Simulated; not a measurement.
**NiO across functionals**

```xyz
2
Lattice="0.0000 2.1085 2.1085 2.1085 0.0000 2.1085 2.1085 2.1085 0.0000" Properties=species:S:1:pos:R:3 pbc="T T T"
Ni    0.0000    0.0000    0.0000
O     2.1085    2.1085    2.1085
```

Atom numbers follow the list: Ni1, O2.

The structure comes from a relaxation in the same program, started in the rocksalt type, and has space group Fm-3m. Whether it is a known phase or the ground state wasn't checked.

Semilocal functionals without U often leave such compounds metallic or with too small a gap, and the real magnetic order may differ.

Other magnetic orders may lie lower; this is the state that the run reached.

One fixed cell is solved with several functionals by all-electron LAPW, scalar-relativistically. A positive pressure means that the functional wants a larger cell.

Numerical set-up: a Γ-centred 16×16×16 k mesh, Fermi–Dirac smearing of 0.03 eV, basis error target 1 meV/atom, spin-polarised from start moments Ni1 1.5 μB.

Task: One of the runs gave P (GPa) = -4.27, gap over the k mesh and a high-symmetry path (eV) = 1.00, spin moment on Ni1 (μB) = 1.72, lowest spin-up level at Γ above −25 eV, from the valence-band top or, without a gap, the Fermi level (eV) = -20.78. Which setting was it?
A. PBE
B. LDA
C. r²SCAN
D. PBEsol

Result: C. The full set:
| setting | P (GPa) | gap over the k mesh and a high-symmetry path (eV) | spin moment on Ni1 (μB) | lowest spin-up level at Γ above −25 eV, from the valence-band top or, without a gap, the Fermi level (eV) |
| --- | --- | --- | --- | --- |
| PBE | 0.42 | none | 1.53 | -20.11 |
| LDA | -24.77 | none | 0.14 | -19.91 |
| PBEsol | -11.32 | none | 1.37 | -20.12 |
| r²SCAN | -4.27 | 1.00 | 1.72 | -20.78 |

Cost: 4 timed runs behind this (inputs of 2 atoms) took 47 s to 2.2 min of wall time each, on one thread (processor not recorded). Launch command of the longest: `dft run input.yaml --threads 1 --pin off --max-ram 3072MiB --backend cpu --events-out ev --progress --plain --runs-dir out`. The program was a development build.
